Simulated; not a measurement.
Method: DFT PBE, scalar-relativistic, plane waves, PAW. All cells share a 420 eV cutoff and Γ-centred k meshes spaced at most about 0.3 Å⁻¹ (about 0.25 or finer for metals, 2π included). Spin is collinear in cells that carry moments; the others ran without spin or lost their moments.

Temperature and zero-point effects are left out.

Two forms of NbHg3Sb4 were relaxed alike.

A. (parallel moments up to 1.0 μB)

```xyz
8
Lattice="6.3525 0.0000 0.0000 -3.1762 5.5014 0.0000 0.0000 0.0000 5.8809" Properties=species:S:1:pos:R:3 pbc="T T T"
Nb    0.0000    0.0000    2.9405
Hg    3.1762    0.0000    0.0000
Hg   -1.5881    2.7507    0.0000
Hg    1.5881    2.7507    0.0000
Sb    3.1762    0.0000    2.9405
Sb   -1.5881    2.7507    2.9405
Sb    1.5881    2.7507    2.9405
Sb    0.0000    0.0000    0.0000
```

B. (no moments)

```xyz
8
Lattice="6.5194 0.0000 0.0000 0.0000 6.5194 0.0000 0.0000 0.0000 6.5194" Properties=species:S:1:pos:R:3 pbc="T T T"
Nb    0.0000    0.0000    0.0000
Hg    3.2597    0.0000    0.0000
Hg    0.0000    3.2597    0.0000
Hg    0.0000    0.0000    3.2597
Sb    1.6305    1.6305    1.6305
Sb    4.8890    4.8890    1.6305
Sb    4.8890    1.6305    4.8890
Sb    1.6305    4.8890    4.8890
```

Question: Which is lower in energy, and by how much?

Answer: B is lower, by 51 meV/atom. A has space group P6/mmm (No. 191), 25.7 Å³/atom and no gap on its mesh; B has space group P-43m (No. 215), 34.6 Å³/atom and no gap. Counting Sb atoms around Hg and Nb (those within 1.25 times the shortest such distance or 1.15 times the sum of covalent radii), A has Nb 8, Hg 4 and B has Nb 4, Hg 4. Their magnetic states differ too. The lower one is the more open, so pressure narrows the difference. Even the lower one lies +0.18 eV/atom against the reference forms of the elements (uncorrected), so neither is stable at this level. In A, Nb is surrounded by 2 Sb at 2.94 Å and 6 Sb at 3.18 Å; around Hg lie 2 Sb at 2.94 Å, 4 Hg at 3.18 Å and 2 Sb at 3.18 Å; Sb on a site of symmetry mmm is surrounded by 2 Hg at 2.94 Å, 4 Sb at 3.18 Å and 2 Nb at 3.18 Å; 1 more site not described. In B, around Nb lie 4 Sb at 2.82 Å and 6 Hg at 3.26 Å; Hg is surrounded by 4 Sb at 2.82 Å and 2 Nb at 3.26 Å; around Sb lie 3 Hg at 2.82 Å and 1 Nb at 2.82 Å. Both come from invented guesses. The lowest form computed isn't among them: it has space group P4/mmm (No. 123), 30.3 Å³/atom and lies 70 meV/atom below the best shown.

These runs have no spin–orbit coupling, which can matter for Hg and Sb. The magnetic state reached may not be the lowest. Cells relaxed within their symmetry can be saddle points. Some candidate types were left out of the draw beforehand, so a known form may be missing.
